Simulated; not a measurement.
Theory: DFT PBE, scalar-relativistic, plane waves, PAW. Settings: cutoff 420 eV, Γ-centred meshes spaced at most about 0.3 Å⁻¹, and about 0.25 Å⁻¹ or finer for metals (2π included), Gaussian smearing. No spin polarisation.

Energies over the elements count from the elements' standard structures at the same level (F₂ as a molecule), with no fitted energy shifts.

All energies are static (0 K, no zero-point motion). Only the structures computed here compete, so a lower one can exist. No dispersion correction is applied, so the spacing and binding between layers, chains or molecules are poorly described.

A search for Si5F gave 7 distinct relaxed structures. Coordination counts Si atoms around F (those within 1.25 times the shortest such distance or 1.15 times the sum of covalent radii; the shortest distance is added where it is long for a bond). Cells relaxed within their symmetry can be saddle points.

Problem. Which structure of Si5F came out lowest?

Solution. The one with space group Cmm2 (No. 35), reached from: a relaxed cell, shaken at random and relaxed again. It has a = 4.425 Å, b = 7.274 Å, c = 7.632 Å, 20.5 Å³/atom, no gap on the mesh. Si on a site of symmetry m is surrounded by 7 Si at 2.37–2.59 Å; around Si on a second site of symmetry m lie 4 Si at 2.37–2.50 Å; Si on a site of symmetry mm2 is surrounded by 1 F at 1.64 Å and 6 Si at 2.47–2.59 Å; around F lies 1 Si at 1.64 Å. Its energy over the elements is −0.18 eV/atom. A negative formation energy is needed for stability but isn't enough: competing phases decide. An observed structure of this formula, if there is one, may be missing.

```xyz
6
Lattice="2.2127 -3.6371 0.0000 2.2127 3.6371 0.0000 0.0000 0.0000 7.6319" Properties=species:S:1:pos:R:3 pbc="T T T"
Si    2.2127   -1.2256    0.9820
Si    2.2127   -1.2380    6.2412
Si    2.2127    1.2380    6.2412
Si    2.2127    1.2256    0.9820
Si    0.0000    0.0000    1.5340
F     0.0000    0.0000    3.1726
```

Problem. How much higher is the P6/mmm structure with 14.1 Å³/atom and coordination F 14 from 2.6 Å (reached from: random cell)?

Solution. 198 meV/atom. It has no gap on its mesh. It holds Si–Si bonds in all directions (shortest 2.49 Å).

Problem. How much higher is the F-43m structure with 15.1 Å³/atom and coordination F 16 from 3.0 Å (reached from: TmCu5 type (F-43m))?

Solution. 0.41 eV/atom. It has no gap on its mesh. It holds Si–Si bonds in all directions (shortest 2.50 Å).

Some types were kept out of the candidates beforehand, so the set may lack a known form.
